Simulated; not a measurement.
# CdSe2: what a guessed cell relaxes into, part 2 of 2

Where does this trial cell of CdSe2 go when cell and atoms are let free?

DFT PBE, scalar-relativistic, plane waves, PAW. Earlier steps stand in the parts before.

### 4 Final relaxation

The end of the coarse run is made exact in the group found at a tolerance of 0.06 Å and reduced to its primitive cell.

Input file input.yaml:

```yaml
crystal:
  lattice:
    - [0.0, 3.3515613367, 3.3515613367]
    - [3.3515613367, 0.0, 3.3515613367]
    - [3.3515613367, 3.3515613367, 0.0]
  atoms:
    - { symbol: Cd, position: [0.5, 0.5, 0.5] }
    - { symbol: Se, position: [0.25, 0.25, 0.25] }
    - { symbol: Se, position: [0.75, 0.75, 0.75] }
basis:
  ecutwfc: 420
kpoints:
  mp_grid: { grid: [12, 12, 12] }
hamiltonian:
  xc: pbe
scf:
  occupations: { method: gaussian, width: 0.1 }
output:
  forces: true
  stress: true
  eigenvalues: true
relax:
  adjacent_minimum: "off"
  f_tol: 0.01
  max_steps: 80
  cell: { stress_tol: 0.05 }
```

Started as:

```console
> dft run input.yaml --threads 1 --pin off --max-ram 2560MiB --backend cpu --events-out ev --progress --plain --runs-dir out
```

Log:

```text
Warning: RAYON_NUM_THREADS=1 ignored (pool sized by the plan → 1); use --threads N
Engine: dft, x86_64-unknown-linux-gnu
Pseudopotentials: kind: paw
Pseudopotential: Cd, paw, valence charge 20, recommended cutoff 420 eV (normal), Cd.paw
Pseudopotential: Se, paw, valence charge 16, recommended cutoff 420 eV (normal), Se.paw
Functional definition: PBE
  parameter kappa = 0.804
  parameter beta = 0.06672455060314922
  exchange = pbe_x(kappa = kappa, mu = beta*pi^2/3)
  correlation = pbe_c(beta = beta)
Crystal: 3 atoms, lattice volume = 75.296 Å³
Basis set: ecut = 420 eV, 1459 PW (Γ), exchange–correlation on 64×64×64 points (8 copies of the dense FFT grid, shifted against one another)
Bands: 32, of which v1, the nominal top of the filled ones, is band 26 counted from 1 (25 counted from 0)
Symmetry: 48 space group operations
Space group: Fm-3m (ITA 225), of the structure as read, at distance tolerance 4.2e-5 Å
k-points: 72 of 1728
Non-local potential: Cd, projectors of the file, l = 0: 3, l = 1: 2, l = 2: 2, l = 3: 1
Non-local potential: Se, projectors of the file, l = 0: 2, l = 1: 2, l = 2: 3, l = 3: 1
PAW form: soft (Blöchl's): semilocal exchange-correlation on the pseudo side does not see the compensation charge
PAW one-centre angular grid: Cd, 590 points (default); XC on 64 Gauss nodes
PAW one-centre angular grid: Se, 590 points (default); XC on 64 Gauss nodes
Initial density: superposition of atomic densities (neutral atoms: chi_scale 0, normalization atom), corrected by the library's trained network
Initial wavefunctions: pseudopotential atomic-orbital guess
Functional: x = pbe(κ = 0.804, μ = 0.2195149727645171), c = pbe(β = 0.06672455060314922)
SCF iter   1: F=—  HF=-19192.435832 eV  |F-HF|=—  |Δ(HF+E_count)|=         —  Δρ=1.95e-3  dr2=4.11e-3  ethr=1.77e-3  ⟨swp⟩=5.4  Hψ=8397  notcnv=0  defer=11
preconditioner: auto → LDOS  [metal: Δε(μ)=0.014 eV  Ē_g=11.594 eV  σ=0.100 eV  W_gap=0.08  n_scr=14 (ndim 8)  ℏωp=21.0 eV  f_vac=0.095  D(μ)=2.33/eV (n_scr^D=14)  β→1.0]
SCF iter   2: F=—  HF=-19192.436544 eV  |F-HF|=—  |Δ(HF+E_count)|=   7.13e-4  Δρ=9.66e-4  dr2=4.11e-4  ethr=7.90e-6  ⟨swp⟩=2.0  Hψ=3948  notcnv=0  defer=31
SCF iter   3: F=—  HF=-19192.436520 eV  |F-HF|=—  |Δ(HF+E_count)|=   2.45e-5  Δρ=4.37e-4  dr2=9.77e-5  ethr=7.89e-7  ⟨swp⟩=2.0  Hψ=4087  notcnv=0  defer=31
SCF iter   4: F=—  HF=-19192.436483 eV  |F-HF|=—  |Δ(HF+E_count)|=   3.68e-5  Δρ=9.69e-5  dr2=6.11e-6  ethr=1.88e-7  ⟨swp⟩=2.0  Hψ=3723  notcnv=0  defer=31
SCF iter   5: F=—  HF=-19192.436482 eV  |F-HF|=—  |Δ(HF+E_count)|=   9.99e-7  Δρ=1.43e-5  dr2=1.76e-7  ethr=1.17e-8  ⟨swp⟩=2.0  Hψ=4085  notcnv=0  defer=31
SCF iter   6: F=-19192.436482 eV  HF=-19192.436482 eV  |F-HF|=7.88e-9  |Δ(HF+E_count)|=   5.09e-8  Δρ=3.10e-6  dr2=3.14e-9  ethr=1.92e-10  ⟨swp⟩=8.1  Hψ=10382  notcnv=0
SCF 1 converged in 6 iterations: F = -19192.436482 eV  dr2 = 3.14e-9
relax step   1: F+E_penalty+E_count = -19192.43648214 eV  Δ(F+E_penalty+E_count) = +0.000e0 eV  max|allowed force component| = 3.469e-18 eV/Å  Δτ_max = 0.0000 Å  P = +0.221 GPa  Ω = 75.296 Å³  (6 SCF iters, dr2 threshold 1.00e-7 eV, accepted)
Crystal: 3 atoms, lattice volume = 75.718 Å³
Initial density: handed on by an earlier stage of this run
Initial wavefunctions: those handed on with the density
iter 1 solved again at ethr=1.43e-7 eV; its pass at ethr=3.10e-3 eV (dr2=7.46e-5 eV) is discarded
SCF iter   1: F=—  HF=-19192.436605 eV  |F-HF|=—  |Δ(HF+E_count)|=         —  Δρ=1.70e-4  dr2=4.63e-5  ethr=1.43e-7  ⟨swp⟩=2.0  Hψ=10138  notcnv=0
preconditioner: auto → LDOS  [metal: Δε(μ)=0.014 eV  Ē_g=11.577 eV  σ=0.100 eV  W_gap=0.08  n_scr=14 (ndim 8)  ℏωp=20.9 eV  f_vac=0.097  D(μ)=2.35/eV (n_scr^D=14)  β→1.0]
SCF iter   2: F=—  HF=-19192.436582 eV  |F-HF|=—  |Δ(HF+E_count)|=   2.28e-5  Δρ=8.90e-5  dr2=4.54e-6  ethr=8.90e-8  ⟨swp⟩=2.0  Hψ=3027  notcnv=0
SCF iter   3: F=—  HF=-19192.436581 eV  |F-HF|=—  |Δ(HF+E_count)|=   9.73e-7  Δρ=4.06e-5  dr2=7.90e-7  ethr=8.73e-9  ⟨swp⟩=2.0  Hψ=4148  notcnv=0
SCF iter   4: F=-19192.436581 eV  HF=-19192.436581 eV  |F-HF|=1.48e-9  |Δ(HF+E_count)|=   2.82e-7  Δρ=4.89e-6  dr2=1.73e-8  ethr=2.34e-10  ⟨swp⟩=3.0  Hψ=8871  notcnv=0
SCF 2 converged in 4 iterations: F = -19192.436581 eV  dr2 = 1.73e-8
relax step   2: F+E_penalty+E_count = -19192.43658085 eV  Δ(F+E_penalty+E_count) = -9.870e-5 eV  max|allowed force component| = 1.388e-17 eV/Å  Δτ_max = 0.0000 Å  P = -0.090 GPa  Ω = 75.718 Å³  energy of the carried Pulay correction = -7.106e-5 eV  (4 SCF iters, dr2 threshold 1.22e-7 eV, accepted)
Crystal: 3 atoms, lattice volume = 75.595 Å³
iter 1 solved again at ethr=1.17e-8 eV; its pass at ethr=3.10e-3 eV (dr2=6.10e-6 eV) is discarded
SCF iter   1: F=—  HF=-19192.436646 eV  |F-HF|=—  |Δ(HF+E_count)|=         —  Δρ=4.79e-5  dr2=3.66e-6  ethr=1.17e-8  ⟨swp⟩=2.0  Hψ=10042  notcnv=0
preconditioner: auto → LDOS  [metal: Δε(μ)=0.014 eV  Ē_g=11.588 eV  σ=0.100 eV  W_gap=0.08  n_scr=14 (ndim 8)  ℏωp=20.9 eV  f_vac=0.097  D(μ)=2.34/eV (n_scr^D=14)  β→1.0]
SCF iter   2: F=—  HF=-19192.436637 eV  |F-HF|=—  |Δ(HF+E_count)|=   9.66e-6  Δρ=2.31e-5  dr2=3.12e-7  ethr=7.03e-9  ⟨swp⟩=2.0  Hψ=3027  notcnv=0
SCF iter   3: F=—  HF=-19192.436637 eV  |F-HF|=—  |Δ(HF+E_count)|=   6.48e-8  Δρ=1.07e-5  dr2=5.46e-8  ethr=6.01e-10  ⟨swp⟩=2.0  Hψ=4159  notcnv=0
SCF iter   4: F=-19192.436637 eV  HF=-19192.436637 eV  |F-HF|=1.06e-10  |Δ(HF+E_count)|=   2.00e-8  Δρ=1.19e-6  dr2=1.05e-9  ethr=3.92e-11  ⟨swp⟩=4.0  Hψ=8068  notcnv=0
SCF 3 converged in 4 iterations: F = -19192.436637 eV  dr2 = 1.05e-9
relax step   3: F+E_penalty+E_count = -19192.43663651 eV  Δ(F+E_penalty+E_count) = -5.567e-5 eV  max|allowed force component| = 2.641e-17 eV/Å  Δτ_max = 0.0000 Å  P = -0.001 GPa  Ω = 75.595 Å³  energy of the carried Pulay correction = -5.041e-5 eV  (4 SCF iters, dr2 threshold 2.04e-8 eV, accepted)
Initial wavefunctions: pseudopotential atomic-orbital guess (no wavefunctions were taken with the density)
iter 1 solved again at ethr=4.61e-8 eV; its pass at ethr=3.10e-3 eV (dr2=2.40e-5 eV) is discarded
SCF iter   1: F=—  HF=-19192.436688 eV  |F-HF|=—  |Δ(HF+E_count)|=         —  Δρ=6.03e-6  dr2=4.88e-9  ethr=4.61e-8  ⟨swp⟩=3.2  Hψ=14045  notcnv=0
preconditioner: auto → LDOS  [metal: Δε(μ)=0.014 eV  Ē_g=11.587 eV  σ=0.100 eV  W_gap=0.08  n_scr=14 (ndim 8)  ℏωp=20.9 eV  f_vac=0.097  D(μ)=2.34/eV (n_scr^D=14)  β→1.0]
SCF iter   2: F=—  HF=-19192.436685 eV  |F-HF|=—  |Δ(HF+E_count)|=   3.27e-6  Δρ=2.18e-6  dr2=2.09e-9  ethr=9.39e-12  ⟨swp⟩=2.9  Hψ=4715  notcnv=0
SCF iter   3: F=—  HF=-19192.436685 eV  |F-HF|=—  |Δ(HF+E_count)|=   1.16e-9  Δρ=7.25e-7  dr2=2.30e-10  ethr=4.02e-12  ⟨swp⟩=2.0  Hψ=4180  notcnv=0
SCF iter   4: F=-19192.436685 eV  HF=-19192.436685 eV  |F-HF|=3.64e-12  |Δ(HF+E_count)|=  8.73e-11  Δρ=1.38e-7  dr2=9.38e-12  ethr=1.00e-12  ⟨swp⟩=3.6  Hψ=11126  notcnv=0
SCF 4 converged in 4 iterations: F = -19192.436685 eV  dr2 = 9.38e-12
relax step   4: F+E_penalty+E_count = -19192.43668460 eV  Δ(F+E_penalty+E_count) = -4.808e-5 eV  max|allowed force component| = 2.698e-17 eV/Å  Δτ_max = 0.0000 Å  P = -0.001 GPa  Ω = 75.595 Å³  stress off target by 1.07e-3 GPa  SCF on the basis re-selected at this cell (its energy is not comparable with the rows above)  (4 SCF iters)
basis re-selected at this cell: Δ(F+E_penalty+E_count) = -4.808e-5 eV, ΔP = -0.000 GPa vs the last step (what re-selecting the basis moved, of the pressure what is left beyond the Pulay correction that the steps carried, after the strain that the cell walked since its last selection, with what the two solves' SCF thresholds leave and, on support functions, any second-order correction that the steps lacked; it is no measure of the basis error at this ecutwfc). This SCF's stress stands 1.07e-3 GPa from its target on what of the cell is left free (relax.cell.stress_tol is 5.00e-2 GPa) and its largest allowed force component is 2.70e-17 eV/Å (relax.f_tol is 1.00e-2 eV/Å): within both
SCF converged after 4 iterations
Free energy (F): -19192.436685 eV
Harris-Foulkes:  -19192.436685 eV  (|F-HF|=3.64e-12)
Internal energy: -19192.424977 eV  (E = F + TS)
E sigma→0 (E₀):  -19192.430831 eV
Entropy (-TS):   -0.011708 eV (-3.903 meV/atom)
Fermi energy:    8.922532 eV
--- Per-component energies (eV) ---
  E_band       = -1232.655951
  E_kinetic    = 738.308252
  E_local      = -8304.207117  (includes V_loc(G=0)·N_el)
  E_nonlocal   = -1156.037977
  E_hartree    = 4004.659121
  E_xc         = -383.162831
  E_vxc        = -415.296114  (∫ρ·V_xc dr)
  E_paw        = -7907.105913  (= ΣΔE_a)
  E_vpaw       = -104.740158  (= ΣTr[D̂ρ^β])
  E_aug_tail   = -0.001199  (compensation charges beyond the density's cutoff)
  E_ewald      = -6184.877313
  E_smearing   = -0.011708  (= −TS)
  E_closure    = 0.000000  (closes the sum)
  Σ components = -19192.436685   (vs F -19192.436685, Δ=0.00e0)
--- Forces (eV/Å), atoms counted from 1 ---
  atom   1  Cd     0.00000000    -0.00000000     0.00000000
  atom   2  Se     0.00000000     0.00000000     0.00000000
  atom   3  Se    -0.00000000    -0.00000000    -0.00000000
  max |Σ_I F_I| component: 1.39e-17 eV/Å
--- Stress (GPa, compression-positive) ---
       -0.001066      -0.000000      -0.000000
       -0.000000      -0.001066      -0.000000
       -0.000000      -0.000000      -0.001066
  P = ⅓ Tr σ = -0.0011 GPa (-0.011 kbar)
--- Band table (eV; the first three rows and the last of 72) ---
  k-point 0: bands = ["-93.3932", "-54.4619", "-54.4619", "-54.4619", "-38.7314", "-38.7314", "-38.7314", "-38.7309", "-38.7309", "-38.7301", "-38.7301", "-38.7301", "-38.7263", "-38.7263", "-4.9070", "-2.3387", "0.3894", "0.3894", "0.3894", "0.7011", "0.7011", "6.8010", "6.8010", "6.8010", "8.3907", "8.3907", "8.3907", "9.6745", "12.6675", "12.6675", "12.6675", "16.0185"]
  k-point 1: bands = ["-93.3932", "-54.4619", "-54.4619", "-54.4619", "-38.7314", "-38.7314", "-38.7314", "-38.7309", "-38.7309", "-38.7301", "-38.7301", "-38.7301", "-38.7263", "-38.7263", "-4.8664", "-2.4079", "0.3965", "0.3965", "0.4491", "0.7003", "0.7003", "6.6339", "6.7756", "6.7756", "7.9833", "8.3251", "8.3251", "10.2256", "12.7581", "12.7918", "12.7918", "16.1854"]
  k-point 2: bands = ["-93.3932", "-54.4619", "-54.4619", "-54.4619", "-38.7313", "-38.7313", "-38.7313", "-38.7306", "-38.7306", "-38.7302", "-38.7302", "-38.7301", "-38.7266", "-38.7266", "-4.7474", "-2.5906", "0.4153", "0.4153", "0.5923", "0.6988", "0.6988", "6.1898", "6.7103", "6.7103", "7.4788", "8.1513", "8.1513", "11.0421", "13.1524", "13.1524", "13.1573", "16.6579"]
  k-point 71: bands = ["-93.3932", "-54.4619", "-54.4619", "-54.4619", "-38.7312", "-38.7311", "-38.7307", "-38.7307", "-38.7304", "-38.7303", "-38.7299", "-38.7299", "-38.7273", "-38.7273", "-3.6314", "-3.6314", "0.5949", "0.6326", "0.7006", "0.7780", "0.7780", "3.3441", "4.5756", "6.8322", "6.8322", "9.6283", "9.8742", "11.4643", "14.1498", "16.0105", "16.0105", "18.5159"]
--- Relaxed structure (3 steps of the walk, 3 accepted, 1 SCFs on fresh bases) ---
  F+E_penalty+E_count = -19192.43668460 eV   max|allowed force component| = 2.698e-17 eV/Å   (the final SCF, on the basis selected at the relaxed cell)
  cell:  # Å, volume = 75.5952 Å³
    - [2.038148813158236e-34, 3.355996196699167, 3.355996196699167]
    - [3.355996196699167, -7.643058049343385e-35, 3.355996196699167]
    - [3.355996196699167, 3.355996196699167, 4.840603431250811e-34]
  atoms:
    - { symbol: Cd, position: [0.5, 0.5, 0.5] }
    - { symbol: Se, position: [0.25, 0.25, 0.25] }
    - { symbol: Se, position: [0.7500000000000001, 0.7500000000000001, 0.7500000000000001] }
```

It took 93 s on 1 thread of Intel Xeon at 2.50GHz (Skylake/Cascade Lake), shared host; peak memory 0.47 GiB.

The steps of the relaxation:

| step | E - E(step 1) (eV/cell) | largest force component (eV/Å) | pressure (GPa) | volume (Å³) |
| --- | --- | --- | --- | --- |
| 1 | 0.0000 | 0.0000 | 0.22 | 75.30 |
| 2 | -0.0001 | 0.0000 | -0.09 | 75.72 |
| 3 | -0.0002 | 0.0000 | 0.00 | 75.60 |
| 4 | -0.0002 | 0.0000 | 0.00 | 75.60 |

Step 1 is the start. Step 4 repeats the geometry before it on a plane-wave basis chosen anew for that cell, so its energy need not be comparable with the rows above.

Lengths and angles in the start's conventional setting:

|  | before | after | change |
| --- | --- | --- | --- |
| a (Å) | 6.703 | 6.712 | +0.1 % |
| b (Å) | 6.703 | 6.712 | +0.1 % |
| c (Å) | 6.703 | 6.712 | +0.1 % |
| volume (Å³/atom) | 25.10 | 25.20 | +0.4 % |
| shortest distance (Å) | 2.903 | 2.906 | +0.1 % |
| space group (0.01 Å) | Fm-3m | Fm-3m | same |

Forces and stress were held to the start's 48 operations: a distortion of lower symmetry was not tested.

### 5 Changed: dispersion d3bjatm

Input file input.yaml:

```yaml
crystal:
  lattice:
    - [0.0, 3.3559961967, 3.3559961967]
    - [3.3559961967, 0.0, 3.3559961967]
    - [3.3559961967, 3.3559961967, 0.0]
  atoms:
    - { symbol: Cd, position: [0.5, 0.5, 0.5] }
    - { symbol: Se, position: [0.25, 0.25, 0.25] }
    - { symbol: Se, position: [0.75, 0.75, 0.75] }
basis:
  ecutwfc: 420
kpoints:
  mp_grid: { grid: [12, 12, 12] }
hamiltonian:
  xc: pbe
  dispersion: d3bjatm
scf:
  occupations: { method: gaussian, width: 0.1 }
output:
  forces: true
  eigenvalues: true
  stress: true
```

Started as:

```console
> dft run input.yaml --threads 1 --pin off --max-ram 2560MiB --backend cpu --events-out ev --progress --plain --runs-dir out
```

Log:

```text
Warning: RAYON_NUM_THREADS=1 ignored (pool sized by the plan → 1); use --threads N
[... 9 set-up lines as earlier in the session ...]
Crystal: 3 atoms, lattice volume = 75.595 Å³
Basis set: ecut = 420 eV, 1459 PW (Γ), exchange–correlation on 64×64×64 points (8 copies of the dense FFT grid, shifted against one another)
Bands: 32, of which v1, the nominal top of the filled ones, is band 26 counted from 1 (25 counted from 0)
[... 2 set-up lines as earlier in the session ...]
k-points: 72 of 1728
[... 8 set-up lines as earlier in the session ...]
SCF iter   1: F=—  HF=-19193.424837 eV  |F-HF|=—  |Δ(HF+E_count)|=         —  Δρ=1.94e-3  dr2=4.12e-3  ethr=1.77e-3  ⟨swp⟩=5.3  Hψ=8390  notcnv=0  defer=12
preconditioner: auto → LDOS  [metal: Δε(μ)=0.014 eV  Ē_g=11.576 eV  σ=0.100 eV  W_gap=0.08  n_scr=14 (ndim 8)  ℏωp=20.9 eV  f_vac=0.095  D(μ)=2.35/eV (n_scr^D=14)  β→1.0]
SCF iter   2: F=—  HF=-19193.425558 eV  |F-HF|=—  |Δ(HF+E_count)|=   7.21e-4  Δρ=9.59e-4  dr2=4.07e-4  ethr=7.92e-6  ⟨swp⟩=2.0  Hψ=3938  notcnv=0  defer=31
SCF iter   3: F=—  HF=-19193.425539 eV  |F-HF|=—  |Δ(HF+E_count)|=   1.90e-5  Δρ=4.35e-4  dr2=9.72e-5  ethr=7.82e-7  ⟨swp⟩=2.0  Hψ=4087  notcnv=0  defer=31
SCF iter   4: F=—  HF=-19193.425489 eV  |F-HF|=—  |Δ(HF+E_count)|=   5.06e-5  Δρ=9.51e-5  dr2=5.96e-6  ethr=1.87e-7  ⟨swp⟩=2.0  Hψ=3733  notcnv=0  defer=31
SCF iter   5: F=—  HF=-19193.425488 eV  |F-HF|=—  |Δ(HF+E_count)|=   9.17e-7  Δρ=1.39e-5  dr2=1.68e-7  ethr=1.15e-8  ⟨swp⟩=2.0  Hψ=4086  notcnv=0  defer=31
SCF iter   6: F=-19193.425488 eV  HF=-19193.425488 eV  |F-HF|=7.53e-9  |Δ(HF+E_count)|=   4.56e-8  Δρ=3.04e-6  dr2=3.02e-9  ethr=1.92e-10  ⟨swp⟩=8.1  Hψ=10336  notcnv=0
SCF 1 converged in 6 iterations: F = -19193.425488 eV  dr2 = 3.02e-9
SCF converged after 6 iterations
Free energy (F): -19193.425488 eV
Harris-Foulkes:  -19193.425488 eV  (|F-HF|=7.53e-9)
Internal energy: -19193.413780 eV  (E = F + TS)
E sigma→0 (E₀):  -19193.419634 eV
Entropy (-TS):   -0.011708 eV (-3.903 meV/atom)
Fermi energy:    8.922528 eV
--- Per-component energies (eV) ---
  E_band       = -1232.654878
  E_kinetic    = 738.308214
  E_local      = -8304.208393  (includes V_loc(G=0)·N_el)
  E_nonlocal   = -1156.036375
  E_hartree    = 4004.660239
  E_xc         = -383.162756
  E_vxc        = -415.296020  (∫ρ·V_xc dr)
  E_paw        = -7907.107395  (= ΣΔE_a)
  E_vpaw       = -104.740041  (= ΣTr[D̂ρ^β])
  E_aug_tail   = -0.001199  (compensation charges beyond the density's cutoff)
  E_ewald      = -6184.877313
  E_disp       = -0.988803  (pairwise vdW)
  E_smearing   = -0.011708  (= −TS)
  E_closure    = 0.000000  (closes the sum)
  Σ components = -19193.425488   (vs F -19193.425488, Δ=0.00e0)
--- Forces (eV/Å), atoms counted from 1 ---
  atom   1  Cd     0.00000000    -0.00000000    -0.00000000
  atom   2  Se    -0.00000000    -0.00000000     0.00000000
  atom   3  Se    -0.00000000    -0.00000000     0.00000000
  max |Σ_I F_I| component: 6.94e-18 eV/Å
--- Stress (GPa, compression-positive) ---
       -2.093984       0.000000       0.000000
        0.000000      -2.093984       0.000000
        0.000000       0.000000      -2.093984
  P = ⅓ Tr σ = -2.0940 GPa (-20.940 kbar)
--- Band table (eV; the first three rows and the last of 72) ---
  k-point 0: bands = ["-93.3933", "-54.4619", "-54.4619", "-54.4619", "-38.7313", "-38.7313", "-38.7313", "-38.7309", "-38.7309", "-38.7300", "-38.7300", "-38.7300", "-38.7262", "-38.7262", "-4.9070", "-2.3387", "0.3894", "0.3894", "0.3894", "0.7011", "0.7011", "6.8010", "6.8010", "6.8010", "8.3907", "8.3907", "8.3907", "9.6745", "12.6675", "12.6675", "12.6675", "16.0185"]
  k-point 1: bands = ["-93.3933", "-54.4619", "-54.4619", "-54.4619", "-38.7313", "-38.7313", "-38.7313", "-38.7308", "-38.7308", "-38.7300", "-38.7300", "-38.7300", "-38.7262", "-38.7262", "-4.8664", "-2.4079", "0.3965", "0.3965", "0.4491", "0.7003", "0.7003", "6.6339", "6.7756", "6.7756", "7.9833", "8.3251", "8.3251", "10.2256", "12.7581", "12.7918", "12.7918", "16.1854"]
  k-point 2: bands = ["-93.3933", "-54.4620", "-54.4619", "-54.4619", "-38.7313", "-38.7312", "-38.7312", "-38.7305", "-38.7305", "-38.7301", "-38.7301", "-38.7301", "-38.7265", "-38.7265", "-4.7474", "-2.5906", "0.4153", "0.4153", "0.5922", "0.6988", "0.6988", "6.1898", "6.7103", "6.7103", "7.4788", "8.1513", "8.1513", "11.0421", "13.1524", "13.1524", "13.1573", "16.6579"]
  k-point 71: bands = ["-93.3933", "-54.4620", "-54.4620", "-54.4620", "-38.7311", "-38.7310", "-38.7306", "-38.7306", "-38.7303", "-38.7303", "-38.7298", "-38.7298", "-38.7272", "-38.7272", "-3.6314", "-3.6314", "0.5949", "0.6325", "0.7006", "0.7780", "0.7780", "3.3441", "4.5756", "6.8322", "6.8322", "9.6283", "9.8742", "11.4643", "14.1499", "16.0105", "16.0105", "18.5160"]
```

It took 27 s on 1 thread of Intel Xeon at 2.50GHz (Skylake/Cascade Lake), shared host; peak memory 0.44 GiB.

```
    run     ending                                     energy change  pressure (GPa)  gap (eV)  force (eV/Å)  cycles  time
 step 4  converged                                                 0             0.0      0.00          0.00       -  93 s
variant  converged  -329.6 meV/atom (offset of the dispersion model)            -2.1      0.00          0.00       6  27 s
```

Changing the dispersion term moves the energy by -329.6 meV/atom, and the pressure goes from 0.0 to -2.1 GPa. The dispersion term adds attraction between atoms and pulls the pressure down.

### 6 Results

What follows sums up all 2 parts. Changes of volume or cell count from the first structure of part 1.

```
                              quantity                                                                      value
symmetry at the end (tolerance 0.05 Å)                                                space group Fm-3m (No. 225)
                     conventional cell  a = 6.712 Å, b = 6.712 Å, c = 6.712 Å, α = 90.00°, β = 90.00°, γ = 90.00°
                                volume                                                              25.20 Å³/atom
              energy over the elements                                                              +0.06 eV/atom
                       gap on the mesh                                                               none (metal)
```

What this shows: The space group Fm-3m (No. 225) is kept, and the volume per atom shrinks by 13.6 % from the first guess. The formation energy is positive, so the separate elements lie lower. No finished test with a distortion of lower symmetry is shown, so the end may be a saddle point. Spin polarisation is off in the runs that give these values; a magnetic solution could lie lower.
